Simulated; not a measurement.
A plane-wave DFT run (scalar-relativistic PAW potentials unless the input names others): input and command.

```yaml
crystal:
  lattice:
    - [3.5831986468, 0.0, 0.0]
    - [-1.7915993234, 3.103141055, 0.0]
    - [0.0, 0.0, 32.0]
  atoms:
    - { symbol: PTx, position: [0.0, 0.0, 0.5] }
    - { symbol: Se, position: [0.3333333333, 0.6666666667, 0.5466518061] }
    - { symbol: Se, position: [0.3333333333, 0.6666666667, 0.4533481939] }
  periodic: [true, true, false]
basis:
  ecutwfc: 420
kpoints:
  mp_grid: { grid: [12, 12, 1] }
hamiltonian:
  xc: pbe
  dispersion: d3bj
scf:
  occupations: { method: gaussian, width: 0.1 }
  max_iter: 80
output:
  forces: true
  eigenvalues: true
  stress: true
efield:
  axis: 3
  amplitude: 0.1
```

```bash
dft run input.yaml --threads 2 --pin off --max-ram 5120MiB --backend cpu --events-out ev --progress --plain --runs-dir out
```

Q: Will this input run?

A: The program refuses it, because of an unknown element (crystal.atoms[0].symbol: "Pt" → "PTx"). With the sound run's settings it is accepted.

Abridged log:
```
Error: YAML parse error: error: line 7 column 17: `PTx` is not an element symbol (H … Og, case-exact)
 --> <input>:7:17
  |
5 |     - [0.0, 0.0, 32.0]
6 |   atoms:
7 |     - { symbol: PTx, position: [0.0, 0.0, 0.5] }
  |                 ^ `PTx` is not an element symbol (H … Og, case-exact)
8 |     - { symbol: Se, position: [0.3333333333, 0.6666666667, 0.5466518061] }
9 |     - { symbol: Se, position: [0.3333333333, 0.6666666667, 0.4533481939] }
  |
```